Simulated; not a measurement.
Input

```yaml
crystal:
  lattice:
    - [14.0, 0.0, 0.0]
    - [0.0, 14.4, 0.0]
    - [0.0, 0.0, 14.8]
  atoms:
    - { symbol: Re, position: [0.5, 0.5, 0.5], spin: 7.0 }
  symmetry: { detect: false, time_reversal: true }
hamiltonian:
  xc: revpbe
  pseudopotentials:
    kind: paw
    paw:
      Re: "pseudopotentials/Re.paw"
basis:
  ecutwfc: 420
  fft_grid_basis: typed
kpoints:
  mp_grid: { grid: [1, 1, 1], shift: [0, 0, 0] }
magnetization:
  spin_polarized: true
scf:
  occupations: { method: fermi_dirac, width: 0.01 }
```

Terminal output

```
Warning: where an SCF of this run starts from atoms to list the orders of its open shells, Re (site 0, from 0) starts with 5.00 μB on its 5d shell, in the place of the 7.00 μB that the deck gives it: its open shells can hold no more by Hund's first rule. To start from spheres of the given moment, type scf.initial_density.shell_occupations: []
Engine: dft, x86_64-unknown-linux-gnu
Pseudopotentials: kind: paw
Pseudopotential: Re, paw, valence charge 15, recommended cutoff 420 eV (normal) 
Functional definition: revPBE
  parameter kappa = 1.245
  parameter beta = 0.06672455060314922
  exchange = pbe_x(kappa = kappa, mu = beta*pi^2/3)
  correlation = pbe_c(beta = beta)
Crystal: 1 atoms, lattice volume = 2983.680 Å³
Basis set: ecut = 420 eV, 58327 PW (Γ)
Bands: 15, of which v1, the nominal top of the filled ones, is band 8 counted from 1 (7 counted from 0)
Symmetry: 1 space group operations
k-points: 1
Non-local potential: Re, projectors of the file, l = 0: 3, l = 1: 2, l = 2: 2, l = 3: 1
PAW form: soft (Blöchl's): semilocal exchange-correlation on the pseudo side does not see the compensation charge
PAW frozen core: Re, regenerated for the run's functional, and the local potential with it (the file was generated under x = pbe(κ = 0.804, μ = 0.2195149727645171), c = pbe(β = 0.06672455060314922))
PAW one-centre angular grid: Re, 590 points (default); XC on 64 Gauss nodes
Initial density: superposition of atomic densities (neutral atoms: chi_scale 0, normalization atom)
Starting moments: Σ|m| = 7 μB on 1 of 1 site
Initial wavefunctions: pseudopotential atomic-orbital guess
Functional: x = revpbe(κ = 1.245, μ = 0.2195149727645171), c = pbe(β = 0.06672455060314922)
iter 1 solved again at ethr=2.12e-4 eV; its pass at ethr=3.10e-3 eV (dr2=3.18e-2 eV) is discarded
SCF iter   1: F=—  HF=-10870.013875 eV  |F-HF|=—  |Δ(HF+E_count)|=         —  Δρ=9.24e-4 (↑9.24e-4 ↓5.15e-4)  dr2=3.42e-2  dr2_m=1.07e-2  M=5.000 μB ∫|m|=5.026 μB  β_m=0.30  ethr=2.12e-4  ⟨swp⟩=1.0  Hψ=254  notcnv=0
Mixer restart at iter 1: flushing history
spin=Collinear: Resta preconditioning applied to the charge; magnetization (m = ρ↑ − ρ↓) channel mixes plain (no charge-response kernel on spin).
SCF iter   2: F=—  HF=-10870.028745 eV  |F-HF|=—  |Δ(HF+E_count)|=   1.49e-2  Δρ=5.70e-4 (↑5.70e-4 ↓3.44e-4)  dr2=5.94e-3  dr2_m=5.07e-3  M=5.000 μB ∫|m|=5.027 μB  β_m=0.44  ethr=2.12e-4  ⟨swp⟩=3.0  Hψ=48  notcnv=0
SCF iter   3: F=—  HF=-10870.043486 eV  |F-HF|=—  |Δ(HF+E_count)|=   1.47e-2  Δρ=2.24e-4 (↑2.24e-4 ↓1.42e-4)  dr2=1.82e-4  dr2_m=8.69e-4  M=5.000 μB ∫|m|=5.030 μB  β_m=0.65  ethr=3.96e-5  ⟨swp⟩=6.0  Hψ=74  notcnv=0
SCF iter   4: F=—  HF=-10870.046075 eV  |F-HF|=—  |Δ(HF+E_count)|=   2.59e-3  Δρ=1.15e-5 (↑1.15e-5 ↓9.70e-6)  dr2=2.78e-6  dr2_m=2.75e-6  M=5.000 μB ∫|m|=5.032 μB  β_m=0.72  ethr=1.21e-6  ⟨swp⟩=4.5  Hψ=76  notcnv=0
SCF iter   5: F=—  HF=-10870.046084 eV  |F-HF|=—  |Δ(HF+E_count)|=   9.80e-6  Δρ=1.18e-6 (↑1.18e-6 ↓7.61e-7)  dr2=4.71e-8  dr2_m=1.63e-8  M=5.000 μB ∫|m|=5.032 μB  β_m=0.80  ethr=1.86e-8  ⟨swp⟩=2.5  Hψ=52  notcnv=0
SCF iter   6: F=-10870.046084 eV  HF=-10870.046084 eV  |F-HF|=3.52e-9  |Δ(HF+E_count)|=   1.43e-7  Δρ=3.07e-7 (↑3.07e-7 ↓2.20e-7)  dr2=1.06e-8  dr2_m=1.01e-9  M=5.000 μB ∫|m|=5.032 μB  ethr=3.14e-10  ⟨swp⟩=1.0  Hψ=83  notcnv=0
SCF 1 converged in 6 iterations: F = -10870.046084 eV  dr2 = 1.06e-8
iteration 6: the least curvature of the free energy that was read at this close is 0.384 (0.580 in the run's own bands): not negative
SCF converged after 6 iterations
Magnetization: 5.0000 μB (10.0000 up, 5.0000 down)
Absolute magnetization: 5.0325 μB (∫|ρ↑−ρ↓|, with the PAW one-centre terms)
Spin contamination: 0.0164 ħ² per cell (⟨S²⟩ above its minimum at these occupations)
Per-site moments (μB) at R_I (Å): [(5.000058304192431, 5.775)]
Free energy (F): -10870.046084 eV
Harris-Foulkes:  -10870.046084 eV  (|F-HF|=3.52e-9)
Internal energy: -10870.046084 eV  (E = F + TS)
E sigma→0 (E₀):  -10870.046084 eV
Fermi energy:    -3.853845 eV
--- Per-component energies (eV) ---
  E_band       = -488.163531
  E_kinetic    = 527.867790
  E_local      = -3505.895566  (includes V_loc(G=0)·N_el)
  E_nonlocal   = 59.008677
  E_hartree    = 1435.511891
  E_xc         = -396.370902
  E_vxc        = -292.904878  (∫ρ·V_xc dr)
  E_paw        = -8671.134795  (= ΣΔE_a)
  E_vpaw       = -147.263171  (= ΣTr[D̂ρ^β])
  E_aug_tail   = -0.000078  (compensation charges beyond the density's cutoff)
  E_ewald      = -319.019804
  E_core_change = -0.013298  (= ΣΔE_core)
  E_smearing   = -0.000000  (= −TS)
  E_closure    = 0.000000  (closes the sum)
  Σ components = -10870.046084   (vs F -10870.046084, Δ=0.00e0)
--- Band table (eV) ---
  k-point 0 ↑: bands = ["-85.3929", "-47.5462", "-47.5462", "-47.5461", "-6.3610", "-6.2331", "-6.2331", "-6.2331", "-6.2331", "-6.2330", "-1.3743", "-1.3738", "-1.3729", "-0.0957", "0.6377"]
  k-point 0 ↓: bands = ["-83.4034", "-44.8858", "-44.8858", "-44.8858", "-4.5450", "-3.1466", "-3.1466", "-3.1466", "-3.1466", "-3.1465", "-0.7373", "-0.7349", "-0.7318", "-0.1158", "0.5678"]
```

Timing: the run behind this took 18 s (wall time) on 2 threads (processor not recorded). The program was a development build.
